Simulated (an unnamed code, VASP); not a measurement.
**Ta2C: VASP beside the unnamed code**

```
CELL_PARAMETERS angstrom
3.06681 0.00000 0.00000
-1.53340 2.65593 0.00000
0.00000 0.00000 30.00000
ATOMIC_POSITIONS crystal
Ta 0.33333 0.66667 0.54060
Ta 0.66667 0.33333 0.45940
C 0.00000 0.00000 0.50000
```

The cell was built by a generator and needn't be a form met in nature.

Alike in both runs: functional PBE; dispersion D3(BJ); k mesh 15 × 15 × 1; occupations gaussian, width 0.1 eV; no spin polarisation.

The unnamed code relaxed the structure, and its values are those at the end. VASP's run is a single point on that final structure, the one shown.

|  | VASP | unnamed code |
| --- | --- | --- |
| version | VASP 6.6.1 | unnamed code |
| potentials or method | VASP PAW PBE potentials, release 64 (Ta_pv, C) | scalar-relativistic, plane waves, PAW |
| plane-wave cutoff (eV) | 520 | 420 |
| valence electrons in the cell | 26 | 30 |

|  | VASP | unnamed code | unnamed code less VASP |
| --- | --- | --- | --- |
| gap on the k mesh at the Fermi level (eV) | none | none | - |
| rms of the force components (eV/Å) | 0.020 | 0.000 | -0.0198 |
| work function, face that differs most (eV) | 4.77 | 4.78 | +0.009 |

A gap of «none» marks a metal or a gap that the smearing closes. With one functional, cell and mesh, what is left measures potentials, basis and numerics. The two sets of potentials don't hold the same shells in valence.

Spin-orbit coupling is left out, which matters for the levels of Ta.
